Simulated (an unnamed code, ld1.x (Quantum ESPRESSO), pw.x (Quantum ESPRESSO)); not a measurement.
**Equation-of-state test of one PAW potential (H (Z = 1))**

```json
{
 "Element": "hydrogen (H)",
 "Generator": "ld1.x (Quantum ESPRESSO) 7.5",
 "Type": "PAW",
 "Functional": "LDA (PW92)",
 "Relativity": "scalar-relativistic",
 "Frozen core": "none",
 "Valence charge": "1",
 "Reference configuration": "1s1",
 "Partial waves": "1s (bound): rcut 1.05, rcutus 1.25 bohr; 1s channel at 0.85 Ry: rcut 1.05, rcutus 1.25 bohr; 2p channel at 0.45 Ry: rcut 1.05, rcutus 1.35 bohr; 2p channel at 1.15 Ry: rcut 1.05, rcutus 1.35 bohr",
 "Local potential": "all-electron potential smoothed inside 1.15 bohr (lloc = -1)",
 "Core correction": "none",
 "Augmentation charge": "PSQ, inside the norm-conserving radii"
}
```

Atomic tests: cutoffs needed: 15 Ry and 25 Ry (the cutoffs (Ry, on a coarse ladder) from which the occupation-weighted sum of valence levels, in a spherical-Bessel basis at the reference potential, stays within 10 and 1 mRy of its value at 400 Ry); ghost test: no extra level below or beside the all-electron valence levels (s, p, d, f tested) (spherical-Bessel basis up to 400 Ry, 20 bohr box); lowest eigenvalue of the overlap operator: 0.98 (p channel).

Crystal test: fcc H in pw.x 7.5, no spin, 18³ k-points, Fermi–Dirac smearing 0.01 Ry, cutoffs 40/380 Ry. The lattice is a test structure that the element need not adopt, and mesh and smearing are coarse.

pw.x input:

```
&control
  calculation='scf', prefix='x', pseudo_dir='./', outdir='./tmp', tstress=.true., disk_io='none'
/
&system
  ibrav=0, nat=1, ntyp=1, ecutwfc=40, ecutrho=380, nbnd=7,
  occupations='smearing', smearing='fd', degauss=0.01
/
&electrons
  conv_thr=1e-09, mixing_beta=0.4, electron_maxstep=70
/
ATOMIC_SPECIES
H 1.0 H.UPF
CELL_PARAMETERS angstrom
  0.00000000 1.13379931 1.13379931
  1.13379931 0.00000000 1.13379931
  1.13379931 1.13379931 0.00000000
ATOMIC_POSITIONS crystal
H 0.0000 0.0000 0.0000
K_POINTS automatic
18 18 18 0 0 0
```

```bash
pw.x < H.scf.in > H.scf.out
```

Question: How does the run end?

Answer: It converges; the pressure is 0.00 GPa against -0.13 GPa from all-electron LAPW.  The log shows:

```
Message from routine setup:
     using ibrav=0 with symmetry is DISCOURAGED, use correct ibrav instead
     lattice parameter (alat)  =       3.0301  a.u.
     unit-cell volume          =      19.6714 (a.u.)^3
     number of electrons       =         1.00
     number of Kohn-Sham states=            7
     kinetic-energy cutoff     =      40.0000  Ry
     charge density cutoff     =     380.0000  Ry
     scf convergence threshold =      1.0E-09
     Exchange-correlation= SLA  PW   NOGX NOGC
     number of k points=   195  Fermi-Dirac smearing, width (Ry)=  0.0100
     iteration #  1     ecut=    40.00 Ry     beta= 0.40
     total energy              =      -1.07230208 Ry
     estimated scf accuracy    <       0.00004641 Ry
     iteration #  2     ecut=    40.00 Ry     beta= 0.40
     total energy              =      -1.07232273 Ry
     estimated scf accuracy    <       0.00001641 Ry
     iteration #  3     ecut=    40.00 Ry     beta= 0.40
     total energy              =      -1.07232289 Ry
     estimated scf accuracy    <          4.2E-09 Ry
     iteration #  4     ecut=    40.00 Ry     beta= 0.40
     the Fermi energy is     4.0282 ev
!    total energy              =      -1.07232289 Ry
     estimated scf accuracy    <          4.0E-12 Ry
     smearing contrib. (-TS)   =      -0.00044549 Ry
     convergence has been achieved in   4 iterations
          total   stress  (Ry/bohr**3)                   (kbar)     P=        0.01
     Message from routine punch:
     Nothing written, as per user request (disk_io='none')
```

One of the runs behind this took 0.51 s (wall time) on one thread of Arm Neoverse V1. The machine was shared with other jobs.
